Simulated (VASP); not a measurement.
Nb2SnSe:

```
Nb Sn Se
1.0
     4.74814    0.00000    0.00000
    -2.37407    4.11201    0.00000
     0.00000    0.00000    9.03090
Nb Sn Se
4 2 2
Direct
  0.66667 0.33333 0.41379
  0.33333 0.66667 0.91379
  0.66667 0.33333 0.08621
  0.33333 0.66667 0.58621
  0.00000 0.00000 0.75000
  0.00000 0.00000 0.25000
  0.33333 0.66667 0.25000
  0.66667 0.33333 0.75000
```

The cell was built by a generator and needn't be a form met in nature.

```yaml
Program: VASP 6.6.1
Task: relaxation of cell and atoms
Functional: PBE
Potentials_or_basis: VASP PAW PBE potentials, release 64 (Nb_sv, Sn_d, Se)
Cutoff: 520 eV
k_mesh: 4 × 4 × 2
Occupations: gaussian, width 0.15 eV
Spin: no spin polarisation
```

At the start: pressure -5.9 GPa; volume 22.04 Å³/atom.

**Question.** How do energy, volume and symmetry change on relaxing?

**Answer.** Over 9 steps the energy falls by 314.1 meV/atom and the volume is 20.10 Å³/atom (-8.8 %); space group P6_3/mmc (No. 194, to 0.05 Å).

Step by step:
| step | energy change (eV) | largest force (eV/Å) | pressure (GPa) | volume (Å³) |
| --- | --- | --- | --- | --- |
| 1 | 0.0000 | 0.7342 | -5.87 | 176.32 |
| 2 | -2.0360 | 1.5607 | 5.59 | 155.24 |
| 3 | -2.0931 | 1.6251 | 4.70 | 155.99 |
| 4 | -2.3149 | 0.4707 | -0.28 | 164.18 |
| 5 | -2.4528 | 0.5235 | 0.88 | 161.26 |
| 6 | -2.4563 | 0.3960 | 0.70 | 161.59 |
| 7 | -2.4994 | 0.1676 | -1.40 | 163.58 |
| 8 | -2.5026 | 0.1952 | -1.14 | 163.31 |
| 9 | -2.5129 | 0.0614 | 0.41 | 160.78 |

Final structure:
```xyz
8
Lattice="4.8718 0.0000 0.0000 -2.4359 4.2191 0.0000 0.0000 0.0000 7.8223" Properties=species:S:1:pos:R:3 pbc="T T T"
Nb    2.4359    1.4064    3.3544
Nb    0.0000    2.8127    7.2656
Nb    2.4359    1.4064    0.5567
Nb    0.0000    2.8127    4.4679
Sn   -2.4359    4.2191    5.8667
Sn    0.0000    0.0000    1.9556
Se    0.0000    2.8127    1.9556
Se    2.4359    1.4064    5.8667
```

Caveat: the k mesh is coarse (spacing up to 0.38 Å⁻¹), so the values aren't converged.

Run time: the PBE cell relaxation behind this (8 atoms in its input) took 7 min (wall time) on one MPI rank of Intel Xeon 6975P-C (Granite Rapids). Launch command: `mpirun -np 1 vasp_std > vasp.out`. The host was shared with other jobs, which can slow a run.
